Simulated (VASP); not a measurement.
# HfO2 (Fm-3m) in VASP: a series of runs

One crystal, HfO2, is run at these levels: PBE, HSE06, r2SCAN; tasks: relaxation of cell and atoms, electrostatic potential.

All numbers are computed with VASP 6.6.1; they aren't measurements. Logs are shortened: lines on timing, memory, paths and dates and some standing lists are left out, and cuts for length are marked.

## 1. Starting point

The structure is cubic, space group Fm-3m (No. 225). The conventional cell has a = 5.030 Å, b = 5.030 Å, c = 5.030 Å, α = 90.00°, β = 90.00°, γ = 90.00°. Hf (site symmetry m-3m) is surrounded by 8 O at 2.18 Å. O (site symmetry -43m) is surrounded by 4 Hf at 2.18 Å.

The cell was built by a generator and needn't be a form met in nature.

## 2. Relaxation of cell and atoms, PBE

The input, INCAR:

```
ALGO     = Normal         # electronic algorithm
EDIFF    = 1E-7           # SCF threshold, eV
EDIFFG   = -0.005         # ionic threshold
ENCUT    = 600            # plane-wave cutoff, eV
GGA      = PE             # functional
IBRION   = 2              # ionic algorithm
ISIF     = 3              # what is computed and relaxed
ISMEAR   = 0              # smearing method
KPAR     = 4            
LASPH    = T              # aspherical terms in the spheres
LCHARG   = F              # write CHGCAR
LREAL    = F              # projectors in reciprocal space
LWAVE    = F              # write WAVECAR
NELM     = 120            # most SCF steps
NSW      = 60             # ionic steps
PREC     = Accurate       # precision mode
SIGMA    = 0.02           # smearing width, eV
```

The input, KPOINTS:

```
k-points
0
Gamma
  10 10 10
```

The input, POSCAR:

```
HfO2
1.0
    0.0000000000      2.5150000000      2.5150000000
    2.5150000000      0.0000000000      2.5150000000
    2.5150000000      2.5150000000      0.0000000000
Hf O
1 2
Direct
    0.0000000000      0.0000000000      0.0000000000
    0.2500000000      0.2500000000      0.2500000000
    0.7500000000      0.7500000000      0.7500000000
```

Potentials or basis: VASP PAW PBE potentials, release 64 (Hf_pv, O).

On the command line:

```sh
$ cat potpaw_PBE.64/Hf_pv/POTCAR potpaw_PBE.64/O/POTCAR > POTCAR
$ mpirun -np 4 vasp_std > vasp.out
```

OUTCAR:

```text
EDIFF = 1E-7
   EDIFFG = -0.005
   ENCUT = 600
   GGA = PE
   IBRION = 2
   ISIF = 3
   ISMEAR = 0
   LASPH = T
   LREAL = F
   NELM = 120
   NSW = 60
   PREC = Accurate

 ion  position               nearest neighbor table
   1  0.000  0.000  0.000-   3 2.18   3 2.18   3 2.18   2 2.18   3 2.18   2 2.18   2 2.18   2 2.18

   2  0.250  0.250  0.250-   1 2.18   1 2.18   1 2.18   1 2.18
   3  0.750  0.750  0.750-   1 2.18   1 2.18   1 2.18   1 2.18

  LATTYP: Found a face centered cubic cell.
 ALAT       =     5.0300000000

  Lattice vectors:

 A1 = (   0.0000000000,   2.5150000000,   2.5150000000)
 A2 = (   2.5150000000,   0.0000000000,   2.5150000000)
 A3 = (   2.5150000000,   2.5150000000,   0.0000000000)

Analysis of symmetry for initial positions (statically):
=====================================================================
 Subroutine PRICEL returns:
 Original cell was already a primitive cell.

 Routine SETGRP: Setting up the symmetry group for a
 face centered cubic supercell.

 Subroutine GETGRP returns: Found 48 space group operations
 (whereof 48 operations were pure point group operations)
 out of a pool of 48 trial point group operations.

The static configuration has the point symmetry O_h .

Analysis of symmetry for dynamics (positions and initial velocities):
=====================================================================
 Subroutine PRICEL returns:
 Original cell was already a primitive cell.

 Routine SETGRP: Setting up the symmetry group for a
 face centered cubic supercell.

 Subroutine GETGRP returns: Found 48 space group operations
 (whereof 48 operations were pure point group operations)
 out of a pool of 48 trial point group operations.

The dynamic configuration has the point symmetry O_h .

 Subroutine INISYM returns: Found 48 space group operations
 (whereof 48 operations are pure point group operations),
 and found     1 'primitive' translations

----------------------------------------------------------------------------------------

                                     Primitive cell

  volume of cell :      31.8159

  direct lattice vectors                    reciprocal lattice vectors
     0.000000000  2.515000000  2.515000000    -0.198807157  0.198807157  0.198807157
     2.515000000  0.000000000  2.515000000     0.198807157 -0.198807157  0.198807157
     2.515000000  2.515000000  0.000000000     0.198807157  0.198807157 -0.198807157

  length of vectors
     3.556747109  3.556747109  3.556747109     0.344344097  0.344344097  0.344344097

  position of ions in fractional coordinates (direct lattice)
[... 107 lines left out ...]
   LHFCALC =     F    Hartree Fock is set to
   AEXX    =    0.0000 exact exchange contribution
   IVDW    =     0    specifies the selected vdW correction
   LEPSILON=     F    determine dielectric tensor
   LRPA    =     F    only Hartree local field effects (RPA)
 conjugate gradient relaxation of ions
 non-spin polarized calculation
 Gauss-broadening in eV      SIGMA  =   0.02
  energy-cutoff  :      600.00
  volume of cell :       31.82
 maximum number of plane-waves:      1073
   NGX = 15   NGY = 15   NGZ = 15

--------------------------------------- Ionic step        1  -------------------------------------------

 number of electron      21.9999995 magnetization

 Free energy of the ion-electron system (eV)
  ---------------------------------------------------
  ext. energy  EPLUGINS =         0.00000000
  ---------------------------------------------------
  free energy    TOTEN  =       -30.23601344 eV

  energy without entropy =      -30.23601344  energy(sigma->0) =      -30.23601344

------------------------ aborting loop because EDIFF is reached ----------------------------------------

  FORCE on cell =-STRESS in cart. coord.  units (eV):
  Direction    XX          YY          ZZ          XY          YZ          ZX
  --------------------------------------------------------------------------------------
  -------------------------------------------------------------------------------------
  Total        1.2807034      1.2807034      1.2807034      0.0000000      0.0000000      0.0000000
  in kB       64.4933843     64.4933843     64.4933843      0.0000000      0.0000000      0.0000000
  external PRESSURE =      64.4933843 kB  Pullay stress =       0.0000000 kB
[... 61 lines left out ...]
--------------------------------------- Ionic step        3  -------------------------------------------

 number of electron      21.9999991 magnetization

 Free energy of the ion-electron system (eV)
  ---------------------------------------------------
  ext. energy  EPLUGINS =         0.00000000
  ---------------------------------------------------
  free energy    TOTEN  =       -30.25143689 eV

  energy without entropy =      -30.25143689  energy(sigma->0) =      -30.25143689

 E-fermi :   4.3865     XC(G=0): -11.8341

 val. band max:        4.2708498016   @ k =   0.5000   0.5000   0.0000
 cond. band min:       8.0714834387   @ k =   0.5000   0.5000   0.0000
 fundamental gap:      3.8006336370
 Fermi energy:         4.3864996566

 k-point     1 :       0.0000    0.0000    0.0000
  band No.  band energies     occupation
      1     -25.4191      2.00000
      2     -25.4191      2.00000
      3     -25.4191      2.00000
      4     -14.4558      2.00000
      5     -11.4277      2.00000
      6      -1.0668      2.00000
      7      -1.0668      2.00000
      8      -1.0668      2.00000
      9       3.6644      2.00000
     10       3.6644      2.00000
     11       3.6644      2.00000
     12       8.1510      0.00000
     13       8.1510      0.00000
     14      10.1028      0.00000
[... 401 lines left out ...]
      2     -25.5301      2.00000
      3     -25.5136      2.00000
      4     -12.8033      2.00000
      5     -12.4760      2.00000
      6      -1.1612      2.00000
      7       0.1805      2.00000
      8       0.1896      2.00000
      9       2.8258      2.00000
     10       3.1592      2.00000
     11       3.1762      2.00000
     12       8.5552      0.00000
     13       9.3467      0.00000
     14      11.9772      0.00000
     15      12.4051      0.00000

 [... further k-points ...]

------------------------ aborting loop because EDIFF is reached ----------------------------------------

  FORCE on cell =-STRESS in cart. coord.  units (eV):
  Direction    XX          YY          ZZ          XY          YZ          ZX
  --------------------------------------------------------------------------------------
  -------------------------------------------------------------------------------------
  Total       -0.0102655     -0.0102655     -0.0102655      0.0000000      0.0000000      0.0000000
  in kB       -0.5044134     -0.5044134     -0.5044134      0.0000000      0.0000000      0.0000000
  external PRESSURE =      -0.5044134 kB  Pullay stress =       0.0000000 kB
[... 18 lines left out ...]
  FREE ENERGIE OF THE ION-ELECTRON SYSTEM (eV)
  ---------------------------------------------------
  free  energy   TOTEN  =       -30.2514368871 eV

  energy  without entropy=      -30.2514368871  energy(sigma->0) =      -30.25143689

 reached required accuracy - stopping structural energy minimisation
```

OSZICAR:

```text
N       E                     dE             d eps       ncg     rms          rms(c)
[... 30 lines left out ...]
DAV:   2    -0.302739241377E+02    0.12347E+00   -0.56106E-01  1480   0.568E+00    0.165E+00
DAV:   3    -0.302557824920E+02    0.18142E-01   -0.26222E-02  1700   0.147E+00    0.115E+00
DAV:   4    -0.302514597880E+02    0.43227E-02   -0.14515E-02  1802   0.103E+00    0.853E-01
DAV:   5    -0.302514422780E+02    0.17510E-04   -0.35816E-04  1585   0.161E-01    0.561E-01
DAV:   6    -0.302514390500E+02    0.32279E-05   -0.14470E-04  1851   0.760E-02    0.668E-02
DAV:   7    -0.302514374383E+02    0.16117E-05   -0.15053E-05  1732   0.280E-02    0.334E-02
DAV:   8    -0.302514368491E+02    0.58922E-06   -0.14869E-06  1655   0.101E-02    0.579E-03
DAV:   9    -0.302514368871E+02   -0.38044E-07   -0.17814E-07  1286   0.370E-03
   3 F= -.30251437E+02 E0= -.30251437E+02  d E =-.154234E-01
```

CONTCAR:

```text
HfO2
   1.00000000000000
     0.0000000000000000    2.5356599432864604    2.5356599432864604
     2.5356599432864604   -0.0000000000000000    2.5356599432864604
     2.5356599432864604    2.5356599432864604    0.0000000000000000
  Hf              O
     1     2
Direct
     0.0000000000000000    0.0000000000000000    0.0000000000000000
     0.2500000000000000    0.2500000000000000    0.2500000000000000
     0.7500000000000000    0.7500000000000000    0.7500000000000000

  0.00000000E+00  0.00000000E+00  0.00000000E+00
  0.00000000E+00  0.00000000E+00  0.00000000E+00
  0.00000000E+00  0.00000000E+00  0.00000000E+00
```

It took 12 s on 4 MPI ranks of Intel Xeon 6975P-C (Granite Rapids), shared host; peak memory 0.17 GiB.

Results:

| Item | Value |
| --- | --- |
| Free energy | -30.2514 eV |
| Relaxed volume | 10.87 Å³/atom |
| Relaxed cell | a = 3.586 Å, b = 3.586 Å, c = 3.586 Å, α = 60.00°, β = 60.00°, γ = 60.00° |
| Space group after relaxing (to 0.05 Å) | Fm-3m (No. 225) |
| Energy gained by relaxing | 5.1 meV/atom |
| Ionic steps | 3 |
| Pressure after relaxing | -0.1 GPa |
| Band gap on the k mesh | 3.80 eV, direct |

The path:
```
step  energy change (eV)  largest force (eV/Å)  pressure (GPa)  volume (Å³)
   1              0.0000                0.0000            6.45        31.82
   2              0.0183                0.0000           -8.53        33.82
   3             -0.0154                0.0000           -0.05        32.61
```

Final structure:
```
CELL_PARAMETERS angstrom
0.00000 2.53566 2.53566
2.53566 0.00000 2.53566
2.53566 2.53566 0.00000
ATOMIC_POSITIONS crystal
Hf 0.00000 0.00000 0.00000
O 0.25000 0.25000 0.25000
O 0.75000 0.75000 0.75000
```

Levels at points of the mesh, in eV from the valence-band top:
| k point | band 7 | band 8 | band 9 | band 10 | band 11 | band 12 | band 13 | band 14 | band 15 |
| --- | --- | --- | --- | --- | --- | --- | --- | --- | --- |
| (0.00, 0.00, 0.00) | -5.34 | -5.34 | -0.61 | -0.61 | -0.61 | 3.88 | 3.88 | 5.83 | 10.41 |
| (0.50, 0.00, 0.00) | -4.30 | -3.04 | -2.73 | -1.83 | -1.83 | 4.61 | 4.61 | 6.98 | 9.07 |
| (0.50, 0.50, 0.00) | -3.46 | -3.46 | -1.52 | -1.52 | 0.00 | 3.80 | 5.50 | 6.63 | 8.15 |

Caveat: spin-orbit coupling is left out, which moves the levels of the heavy elements.

## 3. Electrostatic potential, PBE

This run uses another cell than the first one, of 10.87 Å³/atom, 1.025 times its volume.

The input, INCAR:

```
ALGO = Normal
EDIFF = 1E-7
ENCUT = 520
GGA = PE
ISIF = 2
ISMEAR = 0
KPAR = 4
LASPH = T
LCHARG = T
LREAL = F
LVHAR = T
LWAVE = F
NELM = 80
PREC = Accurate
SIGMA = 0.02
```

KPOINTS is that of step 2.

The input, POSCAR:

```
HfO2                                    
1.0
    0.0000000000      2.5356599433      2.5356599433
    2.5356599433     -0.0000000000      2.5356599433
    2.5356599433      2.5356599433      0.0000000000
  Hf              O             
     1     2
Direct
     0.0000000000000000    0.0000000000000000    0.0000000000000000
     0.2500000000000000    0.2500000000000000    0.2500000000000000
     0.7500000000000000    0.7500000000000000    0.7500000000000000
```

Potentials or basis: VASP PAW PBE potentials, release 64 (Hf_pv, O).

On the command line:

```sh
$ cat potpaw_PBE.64/Hf_pv/POTCAR potpaw_PBE.64/O/POTCAR > POTCAR
$ mpirun -np 4 vasp_std > vasp.out
```

Run time: 5.2 s. Hardware: 4 MPI ranks of Intel Xeon 6975P-C (Granite Rapids), shared host; peak memory 0.16 GiB.

The run converged. Its results:

- Free energy: -30.2482 eV
- Pressure: 0.2 GPa
- Band gap on the k mesh: 3.80 eV, direct

Levels at points of the mesh, in eV from the valence-band top:
```
           k point  band 9  band 10  band 11  band 12  band 13  band 14
(0.00, 0.00, 0.00)   -0.61    -0.61    -0.61     3.88     3.88     5.83
(0.50, 0.00, 0.00)   -2.73    -1.83    -1.83     4.61     4.61     6.98
(0.50, 0.50, 0.00)   -1.53    -1.53     0.00     3.80     5.50     6.63
```

Caveat: spin-orbit coupling is left out, which moves the levels of the heavy elements.

## 4. Electrostatic potential, PBE, non-collinear spin, zero start, spin-orbit coupling

This run uses another cell than the first one, of 10.87 Å³/atom, 1.025 times its volume.

INCAR, as its differences from that of step 3:

```diff
@@ -4,2 +4,3 @@
 GGA = PE
+GGA_COMPAT = F
 ISIF = 2
@@ -9,5 +10,9 @@
 LCHARG = T
+LMAXMIX = 4
+LORBIT = 11
 LREAL = F
+LSORBIT = T
 LVHAR = T
 LWAVE = F
+MAGMOM = 0 0 0 0 0 0 0 0 0
 NELM = 80
```

KPOINTS is that of step 3.

POSCAR is that of step 3.

On the command line:

```sh
$ cat potpaw_PBE.64/Hf_pv/POTCAR potpaw_PBE.64/O/POTCAR > POTCAR
$ mpirun -np 4 vasp_ncl > vasp.out
```

It took 25 s on 4 MPI ranks of Intel Xeon 6975P-C (Granite Rapids), shared host; peak memory 0.28 GiB.

The run converged. Its results:

| Property | Result |
| --- | --- |
| Free energy | -30.8712 eV |
| Pressure | 0.3 GPa |
| Net moment | 0.00 μB per cell |
| Valence electrons inside the program's atomic spheres | Hf 8.28; O 5.11 |

Moments on the atoms (μB; x, y, z):
```
Hf  0.00 0.00 0.00
O   0.00 0.00 0.00
O   0.00 0.00 0.00
```

## 5. Electrostatic potential, HSE06

This run uses another cell than the first one, of 10.87 Å³/atom, 1.025 times its volume.

POSCAR is that of step 4.

The input, INCAR.step1:

```
ALGO = Normal
EDIFF = 1E-5
ENCUT = 520
GGA = PE
ISIF = 2
ISMEAR = 0
KPAR = 4
LASPH = T
LREAL = F
LWAVE = T
NELM = 80
PREC = Accurate
SIGMA = 0.02
```

The input, INCAR.step2:

```
ALGO = Normal
EDIFF = 1E-7
ENCUT = 520
GGA = PE
HFSCREEN = 0.2
ISIF = 2
ISMEAR = 0
ISTART = 1
KPAR = 4
LASPH = T
LCHARG = T
LHFCALC = T
LREAL = F
LVHAR = T
LWAVE = F
NELM = 80
PREC = Accurate
PRECFOCK = Fast
SIGMA = 0.02
```

The input, KPOINTS:

```
k-points
0
Gamma
  8 8 8
```

On the command line:

```sh
$ cat potpaw_PBE.64/Hf_pv/POTCAR potpaw_PBE.64/O/POTCAR > POTCAR
$ cp INCAR.step1 INCAR
$ mpirun -np 4 vasp_std > vasp.out
$ cp INCAR.step2 INCAR
$ mpirun -np 4 vasp_std > vasp.out
```

It took 13 min on 4 MPI ranks of Intel Xeon 6975P-C (Granite Rapids), shared host; peak memory 0.27 GiB.

It converged, with:

```
Free energy            : -36.3268 eV
Pressure               : -7.2 GPa
Band gap on the k mesh : 5.36 eV, direct
```

Levels at points of the mesh, in eV from the valence-band top:
```tsv
k point	band 9	band 10	band 11	band 12	band 13	band 14
(0.00, 0.00, 0.00)	-0.67	-0.67	-0.67	5.49	5.49	7.43
(0.50, 0.00, 0.00)	-2.95	-2.02	-2.02	6.26	6.26	8.68
(0.50, 0.50, 0.00)	-1.64	-1.64	0.00	5.36	7.28	8.30
```

Caveat: the PAW data sets were made with another functional, which shifts forces and pressure a little; spin-orbit coupling is left out, which moves the levels of the heavy elements. A k mesh can miss the band edges.

(Part 1 of 2 ends here.)
